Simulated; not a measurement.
Theory: DFT PBE, scalar-relativistic, plane waves, PAW. Settings: cutoff 420 eV, Γ-centred meshes spaced at most about 0.3 Å⁻¹, and about 0.25 Å⁻¹ or finer for metals (2π included), Gaussian smearing. No spin polarisation.

These are static total energies at zero pressure.

Question: Which of these relaxed structures of TiSiTe4 is the lowest in energy?
A.

Space group P6mm (No. 183). a = 5.202 Å, b = 5.202 Å, c = 7.395 Å, α = 90.00°, β = 90.00°, γ = 120.00°
```json
{"atom": "Ti", "site": "1a", "symmetry": "6mm", "x": "0.0000", "y": "0.0000", "z": "0.8775"}
{"atom": "Si", "site": "1a", "symmetry": "6mm", "x": "0.0000", "y": "0.0000", "z": "0.5289"}
{"atom": "Te", "site": "2b", "symmetry": "3m.", "x": "0.3333", "y": "0.6667", "z": "0.4070"}
{"atom": "Te", "site": "2b", "symmetry": "3m.", "x": "0.3333", "y": "0.6667", "z": "0.9031"}
```

B.

Space group Cmmm (No. 65). a = 9.093 Å, b = 9.297 Å, c = 4.085 Å, α = 90.00°, β = 90.00°, γ = 90.00°
```json
{"atom": "Ti", "site": "2a", "symmetry": "mmm", "x": "0.0000", "y": "0.0000", "z": "0.0000"}
{"atom": "Si", "site": "2c", "symmetry": "mmm", "x": "0.5000", "y": "0.0000", "z": "0.5000"}
{"atom": "Te", "site": "4j", "symmetry": "m2m", "x": "0.5000", "y": "0.6981", "z": "0.5000"}
{"atom": "Te", "site": "4g", "symmetry": "2mm", "x": "0.3040", "y": "0.0000", "z": "0.0000"}
```

Answer: B. The other, A, lies 0.45 eV/atom higher. A holds Te–Te nets (shortest 3.00 Å); in B the shortest Te–Te distance is 3.56 Å. Both come from invented guesses.

Weakly bound directions are ill-defined at this level, which has no dispersion term (P6mm), and this can change margins and order among such cells. Spin–orbit coupling, which can matter for Te, is left out. Cells relaxed within their symmetry can be saddle points. Some candidate types were left out of the draw beforehand, so a known form may be missing.
